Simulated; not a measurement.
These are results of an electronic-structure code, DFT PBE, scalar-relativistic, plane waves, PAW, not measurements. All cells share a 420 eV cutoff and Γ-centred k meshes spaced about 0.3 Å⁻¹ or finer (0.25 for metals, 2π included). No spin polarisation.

Temperature and zero-point effects are left out.

Two forms of Sn3TeN4 were relaxed alike.

A.

```
CELL_PARAMETERS angstrom
3.79505 0.00000 0.00000
0.00000 5.44070 0.00000
0.00000 0.00000 17.38024
ATOMIC_POSITIONS crystal
Sn 0.50000 0.50000 0.50000
Sn 0.50000 0.00000 0.00000
Sn 0.50000 0.00000 0.50000
Te 0.00000 0.50000 0.00000
N 0.14488 0.00000 0.24532
N 0.85512 0.00000 0.75468
N 0.85512 0.00000 0.24532
N 0.14488 0.00000 0.75468
```

B.

```
CELL_PARAMETERS angstrom
3.39147 0.00000 0.00000
0.00000 8.51879 0.00000
0.00000 0.00000 5.14164
ATOMIC_POSITIONS crystal
Sn 0.00000 0.22756 0.03651
Sn 0.50000 0.00000 0.55096
Sn 0.00000 0.77244 0.03651
Te 0.50000 0.50000 0.37074
N 0.50000 0.19035 0.80180
N 0.00000 0.00000 0.29912
N 0.50000 0.80965 0.80180
N 0.00000 0.50000 0.10255
```

Problem. Which is lower in energy, and by how much?

Solution. A is lower, by 186 meV/atom. A has space group Pmmm (No. 47), 44.9 Å³/atom and no gap on its mesh; B has space group Pmm2 (No. 25), 18.6 Å³/atom and no gap. Counting N or Te atoms around Sn (for each partner element, those within 1.25 times its shortest distance or 1.15 times the sum of covalent radii, where it is the nearest in units of that sum or under 1.3; the shortest distance is added where it is long for a bond; a slash parts the counts of unlike sites), A has Sn 4 from 3.3 Å/8 from 4.6 Å/16 from 5.4 Å and B has Sn 4/6. A holds N–N pairs as short as in free N₂ molecules (shortest 1.10 Å); in B the shortest N–N distance is 3.24 Å. Even the lower one lies +0.38 eV/atom against the reference forms of the elements (uncorrected), so neither is stable at this level. Both come from trial cells of a structure search, whose lowest cell (C2/m, 25.1 Å³/atom) lies 95 meV/atom below the lower of the two.

Weakly bound directions are ill-defined at this level, which has no dispersion term (Pmmm), and this can change margins and order among such cells. Spin–orbit coupling, which can matter for Te, is left out. The zero gap of Pmm2 may come from the functional, which often closes small gaps, or the cell may be a true semimetal. Cells relaxed within their symmetry can be saddle points. Some types were kept out of the candidates beforehand, so the set may lack a known form.

The 186 meV/atom in favour of A is less a preference between two crystal forms of a nitride than a measure of the drive to expel nitrogen. In A all the nitrogen has paired into N₂, lying between flat sheets, one of tin alone and one of tin and tellurium, so the cell is in effect already decomposed. The very strong N≡N triple bond outweighs the Sn–N and Te–N bonding that B retains by keeping its nitrogen atoms apart.

Since the N₂ in A is close to its own elemental reference, the remaining +0.38 eV/atom probably comes mostly from the sheets, whose flat, open geometry suits neither tin nor tin telluride. The missing gap in A fits the tin-only sheet, where short Sn–Sn contacts should give broad, partly filled p bands.

A is therefore no evidence for a ternary nitride, and B is the only one of the two that represents one. Pressure would favour the much denser B over A, but whether it could make B stable against other phases isn't shown.

Cost: 3 of the runs behind this (PBE cell relaxation; inputs of 8 atoms) took 90 s to 9 min of wall time each, on one thread of Arm Neoverse V1. Launch command: `dft run input.yaml --threads 1 --pin off --max-ram 2560MiB --backend cpu --events-out ev --progress --plain --runs-dir out`. The hosts were shared, and the program was a development build.
